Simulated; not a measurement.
All numbers below come from DFT PBE, scalar-relativistic, plane waves, PAW. All cells share a 420 eV cutoff and Γ-centred k meshes spaced at most about 0.3 Å⁻¹ (2π included). No spin polarisation.

These are static total energies at zero pressure.

Compare these two cells of Sb₂TeO₅, each relaxed at this level.

A.

Space group P1 (No. 1). a = 4.073 Å, b = 6.067 Å, c = 6.443 Å, α = 110.60°, β = 107.84°, γ = 95.38°
| atom | site | symmetry | x | y | z |
| --- | --- | --- | --- | --- | --- |
| Sb | 1a | 1 | 0.6910 | 0.4217 | 0.0782 |
| Sb | 1a | 1 | 0.0408 | 0.9259 | 0.0067 |
| Te | 1a | 1 | 0.0830 | 0.1646 | 0.5907 |
| O | 1a | 1 | 0.1328 | 0.2884 | 0.1411 |
| O | 1a | 1 | 0.5523 | 0.9900 | 0.0277 |
| O | 1a | 1 | 0.2091 | 0.9327 | 0.3436 |
| O | 1a | 1 | 0.8766 | 0.9207 | 0.6722 |
| O | 1a | 1 | 0.9144 | 0.5738 | 0.8836 |

B.

Space group Cmcm (No. 63). a = 4.200 Å, b = 13.721 Å, c = 12.150 Å, α = 90.00°, β = 90.00°, γ = 90.00°
```csv
atom,site,symmetry,x,y,z
Sb,8f,m..,0.0000,0.1540,0.4752
Te,4c,m2m,0.5000,0.2908,0.2500
O,8f,m..,0.5000,0.3886,0.3657
O,8f,m..,0.5000,0.2026,0.4792
O,4c,m2m,0.0000,0.2743,0.2500
```

Question: Which is lower in energy, and by how much?

Answer: B is lower, by 118 meV/atom. A has space group P1 (No. 1), 17.3 Å³/atom and a gap of 1.11 eV on its mesh; B has space group Cmcm (No. 63), 21.9 Å³/atom and a gap of 1.96 eV. Counting O atoms around Sb and Te (those within 1.25 times the shortest such distance or 1.15 times the sum of covalent radii; a plus sign parts nearer from farther groups; a slash parts the counts of unlike sites), A has Sb 2+2/6, Te 2 and B has Sb 4, Te 4. Both come from invented guesses.

No dispersion correction is applied, so the spacing and binding between layers, chains or molecules are poorly described (Cmcm), and this can change margins and order among such cells. Spin–orbit coupling, which can matter for Sb and Te, is left out. Kohn–Sham gaps at this level usually fall short of measured ones. The missing spin–orbit coupling can work the other way here. Cells relaxed within their symmetry can be saddle points.
